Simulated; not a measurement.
# WO2 (element-swapped structure): how the settings move a single-point run, part 2 of 3

Aim: see which settings change the result for WO2 (element-swapped structure), by how much, and at what cost.

Reference level DFT r2SCAN+U, plane waves, PAW, scalar-relativistic, collinear spin. The steps go on from the part before.

### 5 Variant: symmetry.detect false, hubbard.sites [{species: W, l: d, u_eff: 3.0}], hubbard.double_counting amf, projectors left out

input.yaml reads:

```yaml
crystal:
  lattice:
    - [4.77918879, 0.0, 0.0]
    - [0.0, 4.77918879, 0.0]
    - [0.0, 0.0, 3.14160776]
  atoms:
    - { symbol: W, position: [0.0, 0.0, 0.0], spin: -1.1 }
    - { symbol: W, position: [0.5, 0.5, 0.5], spin: -1.1 }
    - { symbol: O, position: [0.304, 0.304, 0.0] }
    - { symbol: O, position: [0.696, 0.696, 0.0] }
    - { symbol: O, position: [0.804, 0.196, 0.5] }
    - { symbol: O, position: [0.196, 0.804, 0.5] }
  symmetry: { detect: false }
kpoints:
  mp_grid: { grid: [4, 4, 6], shift: [0, 0, 0] }
magnetization:
  spin_polarized: true
scf:
  occupations: { method: fermi_dirac, width: 0.0173 }
hamiltonian:
  pseudopotentials: { kind: paw }
  xc: r2scan
  hubbard: { sites: [{ species: W, l: d, u_eff: 3.0 }], double_counting: amf }
basis:
  ecutwfc: 500
output:
  forces: true
  stress: true
  eigenvalues: true
  write_density: true
  write_potential: true
  elf: true
  volumetric_format: npy
```

Command:

```sh
$ dft run input.yaml --threads 1 --pin off --max-ram 2560MiB --backend cpu --events-out ev --progress --plain --runs-dir out
```

The log of the run:

```text
Warning: RAYON_NUM_THREADS=1 ignored (pool sized by the plan → 1); use --threads N
W: projections on atomic orbitals take those of the free atom [Kr 4d10 4f14] 5s2 5p6 5d4 6s2, of charge +0.00 (hamiltonian.pseudopotentials.projection_atoms); the dataset's partial waves leave at most 6.5e-5 of an orbital's norm unspanned inside its sphere
O: projections on atomic orbitals take those of the free atom [He] 2s2 2p4, of charge +0.00 (hamiltonian.pseudopotentials.projection_atoms); the dataset's partial waves leave at most 1.9e-8 of an orbital's norm unspanned inside its sphere
Engine: dft, x86_64-unknown-linux-gnu
Pseudopotentials: kind: paw
Pseudopotential: W, paw, valence charge 14, recommended cutoff 500 eV (meta_gga), W.paw
Pseudopotential: O, paw, valence charge 6, recommended cutoff 500 eV (meta_gga), O.paw
Functional definition: r2SCAN
  parameter k0 = 0.174
  parameter k1 = 0.065
  parameter a1 = 4.9479
  exchange = r2scan_x(k0 = k0, k1 = k1, a1 = a1)
  correlation = r2scan_c
Crystal: 6 atoms, lattice volume = 71.756 Å³
Basis set: ecut = 500 eV, 1851 PW (Γ), exchange–correlation on 144×144×96 points (64 copies of the dense FFT grid, shifted against one another)
Bands: 34, of which v1, the nominal top of the filled ones, is band 26 counted from 1 (25 counted from 0)
Symmetry: 1 space group operations
k-points: 52 of 96 (time reversal used)
Non-local potential: W, projectors of the file, l = 0: 3, l = 1: 2, l = 2: 2, l = 3: 1
Non-local potential: O, projectors of the file, l = 0: 2, l = 1: 2, l = 2: 1
PAW form: soft (Blöchl's): semilocal exchange-correlation on the pseudo side does not see the compensation charge
PAW frozen core: W, regenerated for the run's functional (the file was generated under x = pbe(κ = 0.804, μ = 0.2195149727645171), c = pbe(β = 0.06672455060314922))
PAW frozen core: O, regenerated for the run's functional (the file was generated under x = pbe(κ = 0.804, μ = 0.2195149727645171), c = pbe(β = 0.06672455060314922))
PAW one-centre angular grid: W, 590 points (default); XC on 160 Gauss nodes
PAW one-centre angular grid: O, 302 points (default); XC on 160 Gauss nodes
Initial density: superposition of atomic densities (chi_scale 0.1, normalization cell, long waves kept (reshape's long-wave potential 0.00 eV rms))
Starting moments: Σ|m| = 2.2 μB on 2 of 6 sites
Initial wavefunctions: pseudopotential atomic-orbital guess
Functional: x = r2scan, c = r2scan; τ floored in thin density (d = 2e-4 eV/Å³)
SCF iter   1: F=—  HF=-23070.531463 eV  |F-HF|=—  |Δ(HF+E_count)|=         —  Δρ=6.35e-2 (↑5.68e-2 ↓6.35e-2)  dr2=9.85e0  dr2_τ=3.13e-1  dr2_m=3.25e-1  M=-1.566 μB ∫|m|=1.585 μB  β_m=0.30  ethr=3.10e-3  ⟨swp⟩=6.1  Hψ=14639  notcnv=0
preconditioner: auto → Kerker (q_TF=auto, 2.586 Å⁻¹)  [metal: Δε(μ)=0.015 eV  Ē_g=13.213 eV  σ=0.017 eV  W_gap=0.20  n_scr=18 (ndim 8)  ℏωp=26.3 eV  f_vac=0.000  D(μ)=5.81/eV (n_scr^D=66)]
spin=Collinear: Kerker preconditioning applied to the charge; magnetization (m = ρ↑ − ρ↓) channel mixes plain (no charge-response kernel on spin).
SCF iter   2: F=—  HF=-23069.277536 eV  |F-HF|=—  |Δ(HF+E_count)|=    1.25e0  Δρ=3.43e-2 (↑3.21e-2 ↓3.43e-2)  dr2=2.62e0  dr2_τ=4.75e-2  dr2_m=1.44e-1  M=-1.852 μB ∫|m|=1.856 μB  β_m=0.30  ethr=3.10e-3  ⟨swp⟩=2.0  Hψ=6770  notcnv=0  defer=258  κ⁻¹=1.0e0(r=1)
SCF iter   3: F=—  HF=-23069.162613 eV  |F-HF|=—  |Δ(HF+E_count)|=   1.15e-1  Δρ=2.07e-2 (↑2.07e-2 ↓1.86e-2)  dr2=2.80e-1  dr2_τ=3.73e-2  dr2_m=8.22e-2  M=-2.129 μB ∫|m|=2.131 μB  β_m=0.30  ethr=3.10e-3  ⟨swp⟩=2.3  Hψ=6074  notcnv=0  defer=255  κ⁻¹=5.6e-3(r=2)
SCF iter   4: F=—  HF=-23069.387295 eV  |F-HF|=—  |Δ(HF+E_count)|=   2.25e-1  Δρ=1.18e-2 (↑1.05e-2 ↓1.18e-2)  dr2=6.10e-2  dr2_τ=2.06e-3  dr2_m=6.63e-2  M=-2.319 μB ∫|m|=2.322 μB  β_m=1.00  ethr=5.38e-4  ⟨swp⟩=2.7  Hψ=6531  notcnv=0  defer=249  κ⁻¹=5.1e-4(r=3)
SCF iter   5: F=—  HF=-23069.653805 eV  |F-HF|=—  |Δ(HF+E_count)|=   2.67e-1  Δρ=1.37e-2 (↑1.04e-2 ↓1.37e-2)  dr2=3.91e-2  dr2_τ=9.77e-3  dr2_m=8.40e-2  M=-3.102 μB ∫|m|=3.107 μB  β_m=1.00  ethr=1.17e-4  ⟨swp⟩=3.0  Hψ=7066  notcnv=0  defer=249  κ⁻¹=3.9e-4(r=4)
SCF iter   6: F=—  HF=-23069.970974 eV  |F-HF|=—  |Δ(HF+E_count)|=   3.17e-1  Δρ=1.86e-2 (↑1.19e-2 ↓1.86e-2)  dr2=1.51e-1  dr2_τ=1.22e-2  dr2_m=1.04e-1  M=-3.838 μB ∫|m|=3.849 μB  β_m=1.00  ethr=7.52e-5  ⟨swp⟩=2.8  Hψ=7251  notcnv=0  defer=247  κ⁻¹=6.1e-5(r=5)
SCF iter   7: F=—  HF=-23070.312517 eV  |F-HF|=—  |Δ(HF+E_count)|=   3.42e-1  Δρ=1.47e-2 (↑6.11e-3 ↓1.47e-2)  dr2=1.43e-1  dr2_τ=2.07e-3  dr2_m=2.68e-2  M=-4.000 μB ∫|m|=4.030 μB  β_m=1.00  ethr=7.52e-5  ⟨swp⟩=3.1  Hψ=7411  notcnv=0  defer=232  κ⁻¹=5.9e-5(r=6)
SCF iter   8: F=—  HF=-23070.503296 eV  |F-HF|=—  |Δ(HF+E_count)|=   1.91e-1  Δρ=1.17e-2 (↑7.20e-3 ↓1.17e-2)  dr2=1.44e-1  dr2_τ=9.01e-4  dr2_m=4.63e-3  M=-4.000 μB ∫|m|=4.031 μB  β_m=1.20  ethr=7.52e-5  ⟨swp⟩=2.5  Hψ=6922  notcnv=0  defer=236
Mixer restart at iter 8: flushing history
spin-set hold released at iteration 8 (site moments contracting): the magnetisation degrees of freedom join the quasi-Newton model from the next iteration; the mixer history was flushed
SCF iter   9: F=—  HF=-23070.586570 eV  |F-HF|=—  |Δ(HF+E_count)|=   8.33e-2  Δρ=8.04e-3 (↑7.00e-3 ↓8.04e-3)  dr2=9.80e-2  dr2_τ=6.25e-4  dr2_m=5.59e-4  M=-4.000 μB ∫|m|=4.026 μB  β_m=1.20  ethr=7.52e-5  ⟨swp⟩=2.5  Hψ=6255  notcnv=0  defer=236  κ⁻¹=1.0e0(r=1)
SCF iter  10: F=—  HF=-23070.701615 eV  |F-HF|=—  |Δ(HF+E_count)|=   1.15e-1  Δρ=3.60e-3 (↑3.27e-3 ↓3.60e-3)  dr2=2.10e-2  dr2_τ=2.54e-4  dr2_m=5.79e-4  M=-4.000 μB ∫|m|=4.015 μB  β_m=1.20  ethr=7.52e-5  ⟨swp⟩=2.9  Hψ=7317  notcnv=0  defer=242  κ⁻¹=2.9e-2(r=2)
SCF iter  11: F=—  HF=-23070.713439 eV  |F-HF|=—  |Δ(HF+E_count)|=   1.18e-2  Δρ=2.34e-3 (↑2.17e-3 ↓2.34e-3)  dr2=9.35e-3  dr2_τ=8.81e-5  dr2_m=4.90e-5  M=-4.000 μB ∫|m|=4.013 μB  β_m=1.20  ethr=4.04e-5  ⟨swp⟩=2.1  Hψ=4839  notcnv=0  defer=262  κ⁻¹=1.8e-2(r=3)
SCF iter  12: F=—  HF=-23070.724027 eV  |F-HF|=—  |Δ(HF+E_count)|=   1.06e-2  Δρ=1.57e-3 (↑8.09e-4 ↓1.57e-3)  dr2=2.58e-3  dr2_τ=2.93e-5  dr2_m=1.71e-4  M=-4.000 μB ∫|m|=4.011 μB  β_m=1.20  ethr=1.80e-5  ⟨swp⟩=2.2  Hψ=5573  notcnv=0  defer=258  κ⁻¹=5.3e-3(r=4)
SCF iter  13: F=—  HF=-23070.727614 eV  |F-HF|=—  |Δ(HF+E_count)|=   3.59e-3  Δρ=6.56e-4 (↑5.06e-4 ↓6.56e-4)  dr2=5.28e-4  dr2_τ=8.26e-6  dr2_m=8.83e-6  M=-4.000 μB ∫|m|=4.010 μB  β_m=1.20  ethr=4.96e-6  ⟨swp⟩=2.0  Hψ=6432  notcnv=0  defer=258  κ⁻¹=2.1e-3(r=5)
SCF iter  14: F=—  HF=-23070.728000 eV  |F-HF|=—  |Δ(HF+E_count)|=   3.86e-4  Δρ=3.20e-4 (↑3.16e-4 ↓3.20e-4)  dr2=1.40e-4  dr2_τ=3.14e-6  dr2_m=2.09e-6  M=-4.000 μB ∫|m|=4.010 μB  β_m=1.20  ethr=1.02e-6  ⟨swp⟩=2.1  Hψ=5432  notcnv=0  defer=258  κ⁻¹=5.2e-4(r=6)
SCF iter  15: F=—  HF=-23070.728080 eV  |F-HF|=—  |Δ(HF+E_count)|=   8.00e-5  Δρ=1.94e-4 (↑1.80e-4 ↓1.94e-4)  dr2=5.90e-5  dr2_τ=9.45e-7  dr2_m=7.27e-7  M=-4.000 μB ∫|m|=4.010 μB  β_m=1.20  ethr=2.69e-7  ⟨swp⟩=2.4  Hψ=5779  notcnv=0  defer=258  κ⁻¹=1.3e-4(r=7)
SCF iter  16: F=—  HF=-23070.728138 eV  |F-HF|=—  |Δ(HF+E_count)|=   5.82e-5  Δρ=9.30e-5 (↑7.22e-5 ↓9.30e-5)  dr2=1.37e-5  dr2_τ=1.61e-7  dr2_m=8.01e-7  M=-4.000 μB ∫|m|=4.010 μB  β_m=1.20  ethr=1.14e-7  ⟨swp⟩=2.5  Hψ=5775  notcnv=0  defer=258  κ⁻¹=4.9e-5(r=8)
SCF iter  17: F=—  HF=-23070.728144 eV  |F-HF|=—  |Δ(HF+E_count)|=   5.37e-6  Δρ=3.06e-5 (↑3.01e-5 ↓3.06e-5)  dr2=2.79e-6  dr2_τ=2.59e-8  dr2_m=1.16e-8  M=-4.000 μB ∫|m|=4.010 μB  β_m=1.20  ethr=2.64e-8  ⟨swp⟩=2.4  Hψ=6050  notcnv=0  defer=258  κ⁻¹=5.5e-6(r=8)
SCF iter  18: F=—  HF=-23070.728144 eV  |F-HF|=—  |Δ(HF+E_count)|=   4.55e-7  Δρ=2.62e-5 (↑2.02e-5 ↓2.62e-5)  dr2=1.22e-6  dr2_τ=1.36e-8  dr2_m=2.97e-8  M=-4.000 μB ∫|m|=4.010 μB  β_m=1.20  ethr=5.36e-9  ⟨swp⟩=1.5  Hψ=4419  notcnv=0  defer=258  κ⁻¹=2.7e-5(r=8)
SCF iter  19: F=—  HF=-23070.728145 eV  |F-HF|=—  |Δ(HF+E_count)|=   1.26e-6  Δρ=7.24e-6 (↑7.24e-6 ↓7.07e-6)  dr2=1.37e-7  dr2_τ=1.71e-9  dr2_m=1.89e-9  M=-4.000 μB ∫|m|=4.010 μB  β_m=1.20  ethr=2.35e-9  ⟨swp⟩=2.3  Hψ=5590  notcnv=0  defer=258  κ⁻¹=3.5e-6(r=8)
SCF iter  20: F=-23070.728145 eV  HF=-23070.728145 eV  |F-HF|=4.76e-8  |Δ(HF+E_count)|=   5.32e-9  Δρ=5.51e-6 (↑5.01e-6 ↓5.51e-6)  dr2=5.84e-8  dr2_τ=1.08e-9  dr2_m=8.19e-10  M=-4.000 μB ∫|m|=4.010 μB  ethr=1.92e-10  ⟨swp⟩=14.3  Hψ=22329  notcnv=0
SCF 1 converged in 20 iterations: F = -23070.728145 eV  dr2 = 5.84e-8
Initial density: read from a saved state, or passed on in memory by an earlier SCF of this step, an earlier step, the calling program or the single point that the run made first
Starting moments: Σ|m| = 2.2 μB on 2 of 6 sites; this step starts from the density that it was given
Initial wavefunctions: those read from a saved state, or passed on in memory by an earlier step or the calling program
iter 1 solved again at ethr=1.12e-10 eV; its pass at ethr=1.92e-6 eV (dr2=5.84e-8 eV) is discarded
SCF iter   1: F=—  HF=-23070.728145 eV  |F-HF|=—  |Δ(HF+E_count)|=         —  Δρ=5.51e-6 (↑5.01e-6 ↓5.51e-6)  dr2=5.84e-8  dr2_τ=1.08e-9  dr2_m=8.19e-10  M=-4.000 μB ∫|m|=4.010 μB  ethr=1.12e-10  ⟨swp⟩=1.0  Hψ=16408  notcnv=0
preconditioner: auto → Resta (q_TF=auto, 2.586 Å⁻¹)  ε∞=5.4  [insulator: Δε(μ)=0.189 eV  Ē_g=12.527 eV  σ=0.017 eV  W_gap=0.99  n_scr=18 (ndim 8)  ℏωp=26.3 eV  f_vac=0.028  D(μ)=0.01/eV (n_scr^D=0)  ε∞_Penn≈5.4]
spin=Collinear: Resta preconditioning applied to the charge; magnetization (m = ρ↑ − ρ↓) channel mixes plain (no charge-response kernel on spin).
SCF iter   2: F=—  HF=-23070.728144 eV  |F-HF|=—  |Δ(HF+E_count)|=   1.49e-6  Δρ=4.99e-5 (↑2.30e-5 ↓4.99e-5)  dr2=3.07e-6  dr2_τ=7.94e-8  dr2_m=2.18e-7  M=-4.000 μB ∫|m|=4.010 μB  ethr=1.92e-6  ⟨swp⟩=1.0  Hψ=11156  notcnv=0
SCF iter   3: F=-23070.728145 eV  HF=-23070.728145 eV  |F-HF|=2.78e-9  |Δ(HF+E_count)|=   1.38e-6  Δρ=5.21e-6 (↑1.88e-6 ↓5.21e-6)  dr2=3.05e-8  dr2_τ=7.32e-10  dr2_m=5.13e-9  M=-4.000 μB ∫|m|=4.010 μB  ethr=1.92e-10  ⟨swp⟩=1.9  Hψ=8639  notcnv=0
an SCF along what the orbitals of the run's state read of its open shells (or to have them read: on a GPU, or by another smearing), with the run's symmetry operations kept, reached no lower state that the run goes on to. This is no proof of a minimum
this state was not tested for a lower state beside it, because the mixer in use, unlike msr1, does not test its closes by its own steps (another_mixer; see scf.mixing.algorithm and scf.lower_state_search)
SCF converged after 20 iterations
Magnetization: -4.0000 μB (24.0000 up, 28.0000 down)
Absolute magnetization: 4.0127 μB (∫|ρ↑−ρ↓|, with the PAW one-centre terms)
Spin contamination: 0.0105 ħ² per cell (⟨S²⟩ above its minimum at these occupations)
Per-site moments (μB) at R_I (Å): [(-0.9684362171654303, 0.8475527179365165), (-0.9684362253863394, 0.8475527179365167), (-0.11067800113498416, 0.8475527179365165), (-0.1106779929158072, 0.8475527179365169), (-0.1106780043278415, 0.8475527179365167), (-0.11067799899863046, 0.8475527179365167)]
Free energy (F): -23070.728145 eV
Harris-Foulkes:  -23070.728145 eV  (|F-HF|=4.76e-8)
Internal energy: -23070.728125 eV  (E = F + TS)
E sigma→0 (E₀):  -23070.728135 eV
Entropy (-TS):   -0.000021 eV (-0.003 meV/atom)
Fermi energy:    13.220929 eV
--- Per-component energies (eV) ---
  E_band       = -440.500001
  E_kinetic    = 1603.789450
  E_local      = -3215.790107  (includes V_loc(G=0)·N_el)
  E_nonlocal   = 193.131248
  E_hartree    = 1139.975057
  E_xc         = -788.223955
  E_vxc        = -936.447221  (∫ρ·V_xc dr)
  E_hubbard    = -1.666984  (on-site DFT+U / exact-exchange correction)
  E_vhub       = -3.334237  (the Hubbard potential's part of the band-sum identity)
  E_paw        = -17827.235777  (= ΣΔE_a)
  E_vpaw       = -414.987896  (= ΣTr[D̂ρ^β])
  E_aug_tail   = 0.003980  (compensation charges beyond the density's cutoff)
  E_vtau       = 53.191428  (kinetic-family band-sum trace: ∫τ·v_τ [+ j·A + Jᵃ·Aᵃ] dr)
  E_ewald      = -4173.407377
  E_core_change = -1.303661  (= ΣΔE_core)
  E_smearing   = -0.000021  (= −TS)
  E_closure    = 0.000000  (closes the sum)
  Σ components = -23070.728145   (vs F -23070.728145, Δ=0.00e0)
DFT+U double counting: amf (around mean field; hamiltonian.hubbard.double_counting)
--- Forces (eV/Å), atoms counted from 1 ---
  atom   1  W      0.00000005     0.00000002     0.00000009
  atom   2  W     -0.00000005    -0.00000004    -0.00000004
  atom   3  O     -0.49663708    -0.49665725    -0.00003189
  atom   4  O      0.49663707     0.49665726     0.00003187
  atom   5  O     -0.49666137     0.49663311     0.00001300
  atom   6  O      0.49666137    -0.49663312    -0.00001298
  max |Σ_I F_I| component: 5.34e-8 eV/Å
--- Stress (GPa, compression-positive) ---
       -9.521102       0.000001       0.000100
       -0.000000      -9.520893       0.000237
        0.000100       0.000237       5.500312
  P = ⅓ Tr σ = -4.5139 GPa (-45.139 kbar)
--- Band table (eV; the first three rows and the last of 104) ---
  k-point 0 ↑: bands = ["-63.8181", "-63.8141", "-27.4793", "-27.4793", "-27.3340", "-27.3340", "-26.6806", "-26.6503", "-8.9191", "-8.0686", "-7.0844", "-7.0844", "4.0406", "4.2783", "5.4056", "5.8757", "5.8757", "7.7812", "7.7812", "8.1113", "9.2053", "9.4672", "9.4672", "10.0844", "13.7743", "13.8184", "13.9100", "14.8854", "14.8854", "16.5831", "16.8292", "17.0909", "19.6348", "19.6348"]
  k-point 1 ↑: bands = ["-63.8151", "-63.8117", "-27.4661", "-27.4661", "-27.3243", "-27.3242", "-26.7659", "-26.7404", "-8.6512", "-7.8932", "-7.2557", "-7.2557", "4.4319", "4.5663", "5.7037", "5.8694", "5.8694", "7.3323", "8.1520", "8.1520", "8.2657", "9.0432", "9.0432", "9.8910", "13.6877", "14.2018", "14.6383", "15.0164", "15.0164", "16.4703", "17.1468", "17.8318", "19.1264", "19.1264"]
  k-point 2 ↑: bands = ["-63.8088", "-63.8069", "-27.4411", "-27.4411", "-27.3029", "-27.3029", "-26.9312", "-26.9173", "-8.0533", "-7.5883", "-7.5836", "-7.5836", "5.1402", "5.3266", "6.1077", "6.1542", "6.1542", "6.5553", "6.8734", "8.0480", "8.0480", "8.6609", "8.6609", "9.0959", "13.7958", "14.9685", "15.5336", "15.5336", "15.5676", "15.7980", "18.0931", "18.5698", "18.6727", "18.6727"]
  k-point 51 ↓: bands = ["-64.6796", "-64.6796", "-28.5683", "-28.5683", "-28.4752", "-28.4752", "-28.4667", "-28.4667", "-7.8365", "-7.8365", "-7.6731", "-7.6731", "4.6939", "4.6939", "4.8539", "4.8539", "5.9415", "5.9415", "7.1364", "7.1364", "8.6170", "8.6170", "9.0991", "9.0991", "12.0220", "12.0220", "12.5694", "12.5694", "13.6664", "13.6664", "18.5222", "18.5222", "18.5303", "18.5303"]
Occupation matrices written to <dir>
```

It took 2.1 min on 1 thread of Intel Xeon Platinum 8559C (Emerald Rapids), shared host; peak memory 1.1 GiB.

Changing the use of symmetry and Hubbard U moves the energy by -704.5 meV/atom, and the pressure goes from -5.1 to -4.5 GPa, the absolute moment goes from 4.27 to 4.01 μB and the largest force goes from 0.43 to 0.70 eV/Å. The U term adds an energy of its own, so the shift says nothing about which run is better.

(Part 2 of 3 ends here.)
